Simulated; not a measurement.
An input:

```yaml
crystal:
  lattice:
    - [3.7640418302, 0.0, 0.0]
    - [-1.8820209151, 3.2597558458, 0.0]
    - [0.0, 0.0, 6.1466803087]
  atoms:
    - { symbol: Na, position: [0.3333333333, 0.6666666667, 0.25] }
    - { symbol: Na, position: [0.6666666667, 0.3333333333, 0.75] }
hamiltonian:
  xc: revpbe
  pseudopotentials:
    kind: paw
    paw:
      Na: "pseudopotentials/Na.paw"
basis:
  ecutwfc: 420
  fft_grid_basis: typed
kpoints:
  mp_grid: { grid: [10, 10, 5], shift: [0, 0, 0] }
magnetization:
  spin_polarized: false
scf:
  occupations: { method: fermi_dirac, width: 0.1 }
relax:
  max_steps: 60
  f_tol: 0.01
  cell: {}
```

Terminal output

```
Engine: dft, aarch64-unknown-linux-gnu
Pseudopotentials: kind: paw
Pseudopotential: Na, paw, valence charge 9, recommended cutoff 420 eV (normal) 
Functional definition: revPBE
  parameter kappa = 1.245
  parameter beta = 0.06672455060314922
  exchange = pbe_x(kappa = kappa, mu = beta*pi^2/3)
  correlation = pbe_c(beta = beta)
Crystal: 2 atoms, lattice volume = 75.419 Å³
Basis set: ecut = 420 eV, 1473 PW (Γ), exchange–correlation on 54×54×90 points (8 copies of the dense FFT grid, shifted against one another)
Bands: 13, of which v1, the nominal top of the filled ones, is band 9 counted from 1 (8 counted from 0)
Symmetry: 24 space group operations
Space group: P63/mmc (ITA 194), of the structure as read, at distance tolerance 4.2e-5 Å
k-points: 42 of 500
Non-local potential: Na, projectors of the file, l = 0: 3, l = 1: 2, l = 2: 1
PAW form: soft (Blöchl's): semilocal exchange-correlation on the pseudo side does not see the compensation charge
PAW frozen core: Na, regenerated for the run's functional, and the local potential with it (the file was generated under x = pbe(κ = 0.804, μ = 0.2195149727645171), c = pbe(β = 0.06672455060314922))
PAW one-centre angular grid: Na, 110 points (default); XC on 64 Gauss nodes
Initial density: superposition of atomic densities (neutral atoms: chi_scale 0, normalization atom), corrected by the library's trained network
Initial wavefunctions: pseudopotential atomic-orbital guess
Functional: x = revpbe(κ = 1.245, μ = 0.2195149727645171), c = pbe(β = 0.06672455060314922)
SCF iter   1: F=—  HF=-2976.765951 eV  |F-HF|=—  |Δ(HF+E_count)|=         —  Δρ=2.26e-3  dr2=1.79e-3  ethr=1.77e-3  ⟨swp⟩=4.2  Hψ=2742  notcnv=0
SCF iter   2: F=—  HF=-2976.764705 eV  |F-HF|=—  |Δ(HF+E_count)|=   1.25e-3  Δρ=5.83e-4  dr2=2.07e-4  ethr=9.95e-6  ⟨swp⟩=2.0  Hψ=1244  notcnv=0
SCF iter   3: F=—  HF=-2976.764864 eV  |F-HF|=—  |Δ(HF+E_count)|=   1.59e-4  Δρ=3.01e-4  dr2=7.00e-5  ethr=1.15e-6  ⟨swp⟩=1.4  Hψ=573  notcnv=0
SCF iter   4: F=—  HF=-2976.764943 eV  |F-HF|=—  |Δ(HF+E_count)|=   7.82e-5  Δρ=5.82e-5  dr2=4.25e-6  ethr=3.89e-7  ⟨swp⟩=1.8  Hψ=590  notcnv=0
iter 5 did not close the SCF: its close was put off for the readings that it lacked (scf_convergence_deferred on its scf_iter line)
SCF iter   5: F=-2976.764942 eV  HF=-2976.764942 eV  |F-HF|=1.28e-8  |Δ(HF+E_count)|=   7.37e-8  Δρ=1.37e-5  dr2=8.10e-8  ethr=2.36e-8  ⟨swp⟩=2.6  Hψ=905  notcnv=0
SCF iter   6: F=-2976.764942 eV  HF=-2976.764942 eV  |F-HF|=3.98e-9  |Δ(HF+E_count)|=   2.02e-8  Δρ=2.21e-6  dr2=4.29e-9  ethr=4.50e-10  ⟨swp⟩=2.0  Hψ=2030  notcnv=0
SCF 1 converged in 6 iterations: F = -2976.764942 eV  dr2 = 4.29e-9
...
Initial wavefunctions: pseudopotential atomic-orbital guess (no wavefunctions were taken with the density)
iter 1 solved again at ethr=9.26e-8 eV; its pass at ethr=3.10e-3 eV (dr2=1.67e-5 eV) is discarded
SCF iter   1: F=—  HF=-2976.765913 eV  |F-HF|=—  |Δ(HF+E_count)|=         —  Δρ=4.05e-4  dr2=3.13e-6  ethr=9.26e-8  ⟨swp⟩=3.1  Hψ=4092  notcnv=0
SCF iter   2: F=—  HF=-2976.768190 eV  |F-HF|=—  |Δ(HF+E_count)|=   2.28e-3  Δρ=2.05e-4  dr2=7.34e-7  ethr=1.74e-8  ⟨swp⟩=2.0  Hψ=864  notcnv=0
SCF iter   3: F=—  HF=-2976.768753 eV  |F-HF|=—  |Δ(HF+E_count)|=   5.63e-4  Δρ=6.98e-6  dr2=7.91e-9  ethr=4.08e-9  ⟨swp⟩=2.0  Hψ=948  notcnv=0
SCF iter   4: F=—  HF=-2976.768754 eV  |F-HF|=—  |Δ(HF+E_count)|=   4.89e-7  Δρ=1.63e-6  dr2=1.84e-9  ethr=4.40e-11  ⟨swp⟩=2.0  Hψ=948  notcnv=0
SCF iter   5: F=—  HF=-2976.768754 eV  |F-HF|=—  |Δ(HF+E_count)|=   2.89e-9  Δρ=6.02e-7  dr2=4.38e-10  ethr=1.02e-11  ⟨swp⟩=2.8  Hψ=956  notcnv=0
SCF iter   6: F=-2976.768754 eV  HF=-2976.768754 eV  |F-HF|=3.91e-11  |Δ(HF+E_count)|=  1.52e-10  Δρ=1.81e-7  dr2=1.42e-11  ethr=1.00e-12  ⟨swp⟩=3.3  Hψ=2095  notcnv=0
SCF 4 converged in 6 iterations: F = -2976.768754 eV  dr2 = 1.42e-11
relax step   4: F+E_penalty+E_count = -2976.76875385 eV  Δ(F+E_penalty+E_count) = -2.120e-5 eV  max|allowed force component| = 1.446e-19 eV/Å  Δτ_max = 0.0000 Å  P = +0.013 GPa  Ω = 78.885 Å³  stress off target by 1.34e-2 GPa  SCF on the basis re-selected at this cell (its energy is not comparable with the rows above)  (6 SCF iters)
basis re-selected at this cell: Δ(F+E_penalty+E_count) = -2.120e-5 eV, ΔP = -0.002 GPa vs the last step (what re-selecting the basis moved, of the pressure what is left beyond the Pulay correction that the steps carried, after the strain that the cell walked since its last selection, with what the two solves' SCF thresholds leave and, on support functions, any second-order correction that the steps lacked; it is no measure of the basis error at this ecutwfc). This SCF's stress stands 1.34e-2 GPa from its target on what of the cell is left free (relax.cell.stress_tol is 5.00e-2 GPa) and its largest allowed force component is 1.45e-19 eV/Å (relax.f_tol is 1.00e-2 eV/Å): within both
SCF converged after 6 iterations
Free energy (F): -2976.768754 eV
Harris-Foulkes:  -2976.768754 eV  (|F-HF|=3.91e-11)
Internal energy: -2976.734857 eV  (E = F + TS)
E sigma→0 (E₀):  -2976.751805 eV
Entropy (-TS):   -0.033897 eV (-16.949 meV/atom)
Fermi energy:    1.565542 eV
--- Per-component energies (eV) ---
  E_band       = -485.918444
  E_kinetic    = 240.218433
  E_local      = -2922.167529  (includes V_loc(G=0)·N_el)
  E_nonlocal   = 229.737314
  E_hartree    = 1071.845175
  E_xc         = -77.138011
  E_vxc        = -98.522031  (∫ρ·V_xc dr)
  E_paw        = -529.568489  (= ΣΔE_a)
  E_vpaw       = -78.874981  (= ΣTr[D̂ρ^β])
  E_aug_tail   = -0.000066  (compensation charges beyond the density's cutoff)
  E_ewald      = -989.625611
  E_core_change = -0.036072  (= ΣΔE_core)
  E_smearing   = -0.033897  (= −TS)
  E_closure    = -0.000000  (closes the sum)
  Σ components = -2976.768754   (vs F -2976.768754, Δ=0.00e0)
--- Forces (eV/Å), atoms counted from 1 ---
  atom   1  Na    -0.00000000     0.00000000    -0.00000000
  atom   2  Na     0.00000000    -0.00000000     0.00000000
  max |Σ_I F_I| component: 0.00e0 eV/Å
--- Stress (GPa, compression-positive) ---
        0.013396      -0.000000       0.000000
        0.000000       0.013396      -0.000000
        0.000000      -0.000000       0.012320
  P = ⅓ Tr σ = 0.0130 GPa (0.130 kbar)
--- Relaxed structure (3 steps of the walk, 3 accepted, 1 SCFs on fresh bases) ---
  F+E_penalty+E_count = -2976.76875385 eV   max|allowed force component| = 1.446e-19 eV/Å   (the final SCF, on the basis selected at the relaxed cell)
  cell:  # Å, volume = 78.8851 Å³
    - [3.8207854797272036, -4.575482996554398e-34, 1.8873867360786892e-33]
    - [-1.9103927398636018, 3.308897287854472, -9.251192219005953e-34]
    - [3.0821025400367644e-33, -7.471763733422458e-34, 6.239631974578267]
  atoms:
    - { symbol: Na, position: [0.3333333333333333, 0.6666666666666666, 0.25] }
    - { symbol: Na, position: [0.6666666666666666, 0.3333333333333333, 0.7500000000000001] }
```

Timing: the revPBE relaxation behind this (2 atoms in its input) took 3.4 s (wall time) on 2 threads (processor not recorded). The program was a development build.
